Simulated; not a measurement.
Relaxed sheet of Mn$_{2}$NF$_{2}$ (a trial structure of the M2XT2 fcc type), cell area A = 7.856 Å²:

```
CELL_PARAMETERS angstrom
3.01193 0.00000 0.00000
-1.50597 2.60841 0.00000
0.00000 0.00000 34.00000
ATOMIC_POSITIONS crystal
Mn 0.33333 0.66667 0.53297
Mn 0.66667 0.33333 0.46703
N 0.00000 0.00000 0.50000
F 0.66667 0.33333 0.56762
F 0.33333 0.66667 0.43238
```

These are results of an electronic-structure code, DFT PBE+D3(BJ), scalar-relativistic, plane waves, PAW, not measurements. Settings: cutoff 420 eV, Γ-centred mesh 15×15×1 on the computed 5-atom cell, Gaussian smearing of 0.10 eV; collinear spin from starting moments 3.44 3.44 0 0 0 μB. No periodic images along c.

Under strain along x with y held, atoms relaxed, stress positive in compression; ΔE is the free energy at this smearing, of which the stress is the derivative:

| strain (%) | σxx (N/m) | σyy (N/m) | ΔE (meV/cell) | thickness (Å) |
| --- | --- | --- | --- | --- |
| -2 | 2.368 | 0.770 | 11.37 | 4.628 |
| +2 | -1.859 | -0.269 | 9.76 | 4.576 |

(1) Which in-plane elastic constants follow from the stresses?

(2) Do the energies agree?

(3) The unstrained thickness between the outer atoms is 4.598 Å. How does it respond?

Moments started parallel, and an antiferromagnetic order may lie lower. An atom lies near a switch of its D3 coefficient C6 between reference coordination numbers, so the dispersion energy changes steeply there and can make or shift the minimum. Semilocal functionals without U can misjudge the magnetic state of such a slab.

Results:

(1) Central differences over Δε = 0.04 give C11 = 105.7 N/m from the stress along the strain and C12 = 26.0 N/m from the stress across it. The sheet is hexagonal, so C22 = C11: Poisson's ratio is C12/C11 = 0.25, Young's modulus (C11² − C12²)/C11 = 99 N/m and the shear modulus (C11 − C12)/2 = 39.9 N/m.

(2) The second difference [ΔE(−ε) + ΔE(+ε)]/(A·ε²) = (11.37 + 9.76) meV/(7.856 Å² × 0.0004) × 16.02 N/m per eV/Å² = 107.7 N/m should equal C11 = 105.7 N/m; they differ by 1.9 %, so the two routes agree. The stress in compression and in tension differ in size because of the third-order constants.

(3) d ln t/dε = (4.576 − 4.628)/(4.598 × 0.04) = -0.28: the sheet thins as it is stretched, as its bonds turn towards the plane.

Wall time of the runs with 5 atoms in the input, where recorded: PBE+D3(BJ) cell relaxation, 24 s on 4 threads of Intel Xeon Platinum 8259CL (Skylake/Cascade Lake); PBE+D3(BJ) relaxation (3 runs), 1.9 to 2.2 min each on 2 threads (processor not recorded). Launch command of the longest: `dft run input.yaml --threads 2 --pin off --max-ram 6144MiB --backend cpu --events-out ev --progress --plain --runs-dir out`. Each time covers all that its run computed. Some hosts were shared with other jobs. The program was a development build.
